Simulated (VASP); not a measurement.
Wanted: the native input for a VASP 6.6.1 run.

- Task: single point
- Functional: PBE
- Potentials or basis: VASP PAW PBE potentials, release 64 (Ga_d)
- Cutoff: 520 eV
- k mesh: 6 × 6 × 2
- Occupations: gaussian, width 0.1 eV
- Spin: no spin polarisation
- Dipole correction: no
- Further INCAR settings: ALGO = Fast; EDIFF = 1e-06; NBANDS = 34

The structure of Ga lies in POSCAR:

```
Ga
1.0
    3.3740299462      0.0000000000      0.0000000000
   -1.6870149731      2.9219956465      0.0000000000
    0.0000000000      0.0000000000      8.6623392692
Ga
4
Direct
    0.3333333333      0.6666666667      0.1610000000
    0.6666666667      0.3333333333      0.6610000000
    0.3333333333      0.6666666667      0.3390000000
    0.6666666667      0.3333333333      0.8390000000
```

The cell was built by a generator and needn't be a form met in nature.

The input as run:

INCAR

```
SYSTEM = Ga
ALGO = Fast
EDIFF = 1E-6
ENCUT = 520
GGA = PE
ISIF = 2
ISMEAR = 0
LASPH = .TRUE.
LCHARG = .FALSE.
LREAL = .FALSE.
LWAVE = .FALSE.
NBANDS = 34
NELM = 100
PREC = Accurate
SIGMA = 0.1
```

KPOINTS

```
k-points
0
G
  6 6 2
  0 0 0
```

Potentials or basis: VASP PAW PBE potentials, release 64 (Ga_d).

The run is started by

```bash
$ cat potpaw_PBE.64/Ga_d/POTCAR > POTCAR
$ mpirun -np 1 vasp_std > vasp.out
```

It gave:

```yaml
Pressure: 71.3 GPa
Largest_force: 39.389 eV/Å
Band_gap_on_the_k_mesh: none (metal or under the smearing width)
```

Caveat: the k mesh is coarse (spacing up to 0.36 Å⁻¹), so the values aren't converged; the pressure on the cell as given is tens of GPa; forces of over 1 eV/Å show positions far from the minimum, so gaps and moduli don't describe the material at rest.

It took 35 s on 1 thread of Intel(R) Xeon(R) Platinum 8488C (Sapphire Rapids) (shared host), peak memory 0.21 GiB.
